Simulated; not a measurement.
## Zn2CdSeS2 (Cmc2_1) at 2 levels of theory

One geometry, relaxed with PBE; plane waves with PAW potentials, scalar-relativistic. No spin polarisation. Gaps are the least over mesh and band path; pressure is positive in compression.

```
CELL_PARAMETERS angstrom
6.07229 -3.47683 0.00000
6.07229 3.47683 0.00000
0.00000 0.00000 6.53649
ATOMIC_POSITIONS crystal
Zn 0.16619 0.48213 0.50476
Zn 0.51787 0.83381 0.50476
Zn 0.83381 0.51787 0.00476
Zn 0.48213 0.16619 0.00476
Cd 0.81708 0.18292 0.48620
Cd 0.18292 0.81708 0.98620
Se 0.19115 0.80885 0.39465
Se 0.80885 0.19115 0.89465
S 0.83530 0.52339 0.36731
S 0.47661 0.16470 0.36731
S 0.16470 0.47661 0.86731
S 0.52339 0.83530 0.86731
```

| level | cutoff (eV) | k mesh | gap (eV) | pressure (GPa) |
| --- | --- | --- | --- | --- |
| PBE | 420 | 6×6×4 | 1.38 | 0.0 |

**Question.** What comes out on the same cell with r2SCAN?

**Answer.**
| level | cutoff (eV) | k mesh | gap (eV) | pressure (GPa) |
| --- | --- | --- | --- | --- |
| r2SCAN | 500 | 6×6×4 | 1.90 | -1.9 |

The structure comes from a proposed guess; another structure or a mixture of phases may lie lower.

Wall-clock times with 12 atoms in the input, where recorded: PBE cell relaxation (2 runs), 79 s to 9.8 min each; PBE single point, 15 min; r2SCAN single point, 24 min. They ran on one thread of Intel Xeon at 2.5 GHz (Skylake/Cascade Lake). This isn't a like-for-like benchmark. The hosts were shared with other jobs. The program was a development build.
